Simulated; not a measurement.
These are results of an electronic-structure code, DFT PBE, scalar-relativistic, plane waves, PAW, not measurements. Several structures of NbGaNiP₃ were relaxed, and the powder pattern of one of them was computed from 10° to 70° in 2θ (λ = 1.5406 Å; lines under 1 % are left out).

Cu Kα1 powder pattern (kinematic, no thermal factors).
2θ (°) (relative intensity): 18.15 (41), 19.30 (100), 19.65 (2), 26.87 (17), 34.58 (58), 36.78 (49), 38.78 (15), 39.18 (39), 39.33 (10), 39.90 (31), 41.87 (27), 43.50 (7), 51.37 (36), 53.24 (31), 54.83 (28), 55.39 (23), 56.49 (2), 56.72 (6), 57.41 (2), 60.39 (5), 60.41 (2), 64.77 (3), 66.46 (31), 67.58 (3), 67.95 (2)

**Question.** Which structure gives it?
A.

```
Nb Ga Ni P
1.0
     5.50395    0.00000    0.00000
    -2.75197    4.76656    0.00000
     0.00000    0.00000    3.68143
Nb Ga Ni P
1 1 1 3
Cartesian
  0.0000 0.0000 0.0000
  0.0000 3.1777 0.0000
  2.7520 1.5889 0.0000
  2.7520 2.9531 1.8407
  1.5705 0.9067 1.8407
  3.9334 0.9067 1.8407
```

B.

```
Nb Ga Ni P
1.0
     2.59174   -4.59467    0.00000
     2.59174    4.59467    0.00000
     0.00000    0.00000    4.88300
Nb Ga Ni P
1 1 1 3
Direct
  0.50000 0.50000 0.50000
  0.00000 0.00000 0.00000
  0.00000 0.00000 0.50000
  0.77064 0.22936 0.50000
  0.22936 0.77064 0.50000
  0.50000 0.50000 0.00000
```

C.

```
Nb Ga Ni P
1.0
     3.34446    0.00000    0.00000
    -1.67223    2.89639    0.00000
     0.00000    0.00000    9.79309
Nb Ga Ni P
1 1 1 3
Direct
  0.00000 0.00000 0.61221
  0.00000 0.00000 0.94439
  0.66667 0.33333 0.78627
  0.33333 0.66667 0.14441
  0.00000 0.00000 0.28326
  0.66667 0.33333 0.44698
```

**Answer.** B. Its strongest line, at 2θ = 19.30°, has d = λ/(2 sin θ) = 4.595 Å and is the (0 2 0) reflection of the conventional Cmmm cell with a = 5.183 Å, b = 9.189 Å, c = 4.883 Å. The others have their strongest lines at 40.9° (A); 41.7° (C).

The cells needn't be stable.
